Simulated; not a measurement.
Method: DFT PBE, scalar-relativistic, plane waves, PAW. Settings: cutoff 420 eV, Γ-centred meshes spaced at most about 0.3 Å⁻¹, and about 0.25 Å⁻¹ or finer for metals (2π included), Gaussian smearing. No spin polarisation.

Formation energies are uncorrected and refer to the elements' standard structures at the same level.

Temperature and zero-point effects are left out. For metals, differences of a few meV/atom aren't resolved. These runs have no spin–orbit coupling, which can matter for W. The reference form of C is held partly by dispersion forces, which this level lacks.

The competitors are the elements and 8 reference phases of this chemical system (from databases or known types: Ti2C, Ti3C2, Ti8C5, TiC, TiW, TiWC2, W2C, WC), relaxed at the same level; other known phases may be missing.

Task: Find a crystal containing Ti, W and C that lies within 0.1 eV/atom of the hull of database phases or under it, and is metallic.

Result: Ti5WC6, space group P-3m1 (No. 164), at -0.701 eV/atom against the elements, with no gap on its mesh. Ti on a site of symmetry 3m is surrounded by 6 C at 2.15–2.18 Å, 9 Ti at 3.06–3.07 Å and 3 W at 3.10 Å; Ti on a second site of symmetry 3m has 6 C at 2.16–2.18 Å; around W lie 6 C at 2.17 Å, 6 W at 3.06 Å and 6 Ti at 3.10 Å; around C on its first site lie 3 W at 2.17 Å and 3 Ti at 2.18 Å; 3 more sites not described.

```yaml
crystal:
  lattice:
    - [3.06342, 0.00000, 0.00000]
    - [-1.53171, 2.65300, 0.00000]
    - [0.00000, 0.00000, 15.07209]
  atoms:
    - { symbol: Ti, position: [0.66667, 0.33333, 0.66866] }
    - { symbol: Ti, position: [0.33333, 0.66667, 0.33134] }
    - { symbol: Ti, position: [0.66667, 0.33333, 0.16525] }
    - { symbol: Ti, position: [0.00000, 0.00000, 0.00000] }
    - { symbol: Ti, position: [0.33333, 0.66667, 0.83475] }
    - { symbol: W, position: [0.00000, 0.00000, 0.50000] }
    - { symbol: C, position: [0.33333, 0.66667, 0.58371] }
    - { symbol: C, position: [0.66667, 0.33333, 0.41630] }
    - { symbol: C, position: [0.00000, 0.00000, 0.24993] }
    - { symbol: C, position: [0.33333, 0.66667, 0.08330] }
    - { symbol: C, position: [0.66667, 0.33333, 0.91670] }
    - { symbol: C, position: [0.00000, 0.00000, 0.75007] }
```

The lowest competing mixture:

| phase | space group | source | share of atoms | ΔE_f (eV/atom) |
| --- | --- | --- | --- | --- |
| TiC | Fm-3m (No. 225) | textbook type | 0.8333 | -0.831 |
| WC | P-6m2 (No. 187) | Materials Project | 0.1667 | -0.145 |

The candidate lies 16 meV/atom above it (15 meV/atom from unrounded values). The candidate matches no cell in the subsets of the Crystallography Open Database and the Materials Project at hand. Such a margin is small enough for a metastable phase. Checks: no imaginary mode at Γ (other wave vectors untested). The answer needn't be unique; the calculation gave this one.
